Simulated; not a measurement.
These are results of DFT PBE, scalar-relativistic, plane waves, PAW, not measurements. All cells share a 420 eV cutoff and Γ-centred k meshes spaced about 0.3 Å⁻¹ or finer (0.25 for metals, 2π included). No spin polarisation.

All energies are static (0 K, no zero-point motion).

Two forms of Cd₂S were relaxed alike.

A. Space group P-3m1 (No. 164), trigonal, a = 3.801 Å, c = 5.412 Å. Cd has 3 S at 2.73 Å and 3 Cd at 3.07 Å; S has 6 Cd at 2.73 Å.

B. Space group P-4m2 (No. 115), tetragonal, a = 4.104 Å, c = 9.125 Å. Cd on a site of symmetry 2mm has 2 S at 2.61 Å, 1 Cd at 2.79 Å and 4 Cd at 3.22 Å; Cd on a site of symmetry -4m2 is surrounded by 4 S at 2.57 Å; around Cd on a second site of symmetry -4m2 lie 8 Cd at 3.22 Å and 4 S at 3.65 Å; S is surrounded by 4 Cd at 2.57–2.61 Å and 2 Cd at 3.65 Å.

Task: Which would you expect to be lower, and how large is the difference?

Result: B is lower, by 12 meV/atom. A has the anti-cadmium iodide type, space group P-3m1 (No. 164), 22.6 Å³/atom and no gap on its mesh; B has space group P-4m2 (No. 115), 25.6 Å³/atom and no gap. Counting S atoms around Cd (those within 1.25 times the shortest such distance or 1.15 times the sum of covalent radii; the shortest distance is added where it is long for a bond; a slash parts the counts of unlike sites), A has Cd 3 and B has Cd 2/4/4 from 3.6 Å. The lower one is the more open, so pressure narrows the difference. Both come from trial cells of a structure search.

For metals, differences of a few meV/atom aren't resolved. With atoms moved at random, B came back, yet its phonons dip to 10i cm⁻¹, so its stability is open. With atoms moved at random, A came back.

Wall times, where recorded: PBE cell relaxation (2 runs, 3 to 6 atoms), 22 to 80 s each on one thread; PBE phonon run, 7.5 min on 3 threads. They ran on Intel Xeon 6975P-C (Granite Rapids). Launch command of the longest: `dft run input.yaml --threads 3 --pin off --max-ram 7680MiB --backend cpu --events-out ev --progress --plain --runs-dir out`. This isn't a like-for-like benchmark. The hosts were shared with other jobs. The program was a development build.
